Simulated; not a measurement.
## Lattice dynamics at Γ of LaN (zincblende)

Perturbation theory with PBEsol on the PBEsol cell, ground state and force constants on a 6×6×6 mesh. Simulation only: spin-unpolarised, and no claim that this is the phase found in nature.

It is cubic, F-43m (No. 216); conventional cell a = 5.547 Å, 21.33 Å³ an atom. Around La lie 4 N at 2.40 Å; around N lie 4 La at 2.40 Å.

```cif
data_structure
_symmetry_space_group_name_H-M 'F-43m'
_symmetry_Int_Tables_number 216
_cell_length_a 5.5465
_cell_length_b 5.5465
_cell_length_c 5.5465
_cell_angle_alpha 90.000
_cell_angle_beta 90.000
_cell_angle_gamma 90.000
_cell_volume 170.63
loop_
_atom_site_label
_atom_site_type_symbol
_atom_site_symmetry_multiplicity
_atom_site_Wyckoff_symbol
_atom_site_fract_x
_atom_site_fract_y
_atom_site_fract_z
_atom_site_occupancy
La1 La 4 a 0.00000 0.00000 0.00000 1
N1 N 4 d 0.25000 0.25000 0.75000 1
```

Optical modes without the longitudinal term:
```csv
ω (cm⁻¹),degeneracy,"IR intensity, summed over the level ((D/Å)²/amu)"
343,3,73.62
```

The optical mode at Γ lies at 343 cm⁻¹ without the longitudinal term. With the long-range field the highest mode reaches 513 cm⁻¹.

The electronic dielectric tensor ε∞ is 8.46 in all directions. With the ions relaxed, ε⁰ is 18.9 in all directions. Born charges, averaged over directions: La +3.68, N -3.68 e.

With one polar mode in a cubic crystal the Lyddane-Sachs-Teller relation applies: (ω_LO/ω_TO)² = (512.5/343.0)² = 2.233, and ε⁰/ε∞ = 18.888/8.459 = 2.233. The refractive index √ε∞ is 2.91.

For comparison, on the r2SCAN cell the mean ε∞ is 7.36 with r2SCAN (ground state on 6×6×6; least gap 1.51 eV), 8.07 with PBE (ground state on 6×6×6; least gap 1.17 eV).

The runs are scalar-relativistic, without spin-orbit coupling.

Cost: 8 timed runs behind this took 1.9 to 31 s of wall time each (median 7.6 s), on 2 threads of Arm Neoverse V1. For example: PBE band structure (2 atoms), 1.9 s; r2SCAN single point (2 atoms), 3.5 s; PBE relaxation (2 atoms), 5.8 s; PBEsol relaxation (2 atoms), 6.7 s; r2SCAN relaxation (2 atoms), 8.4 s; PBEsol phonon run, 15 s. The times give a sense of scale, and aren't a controlled comparison. The hosts were shared, so the times are rough. The program was a development build.
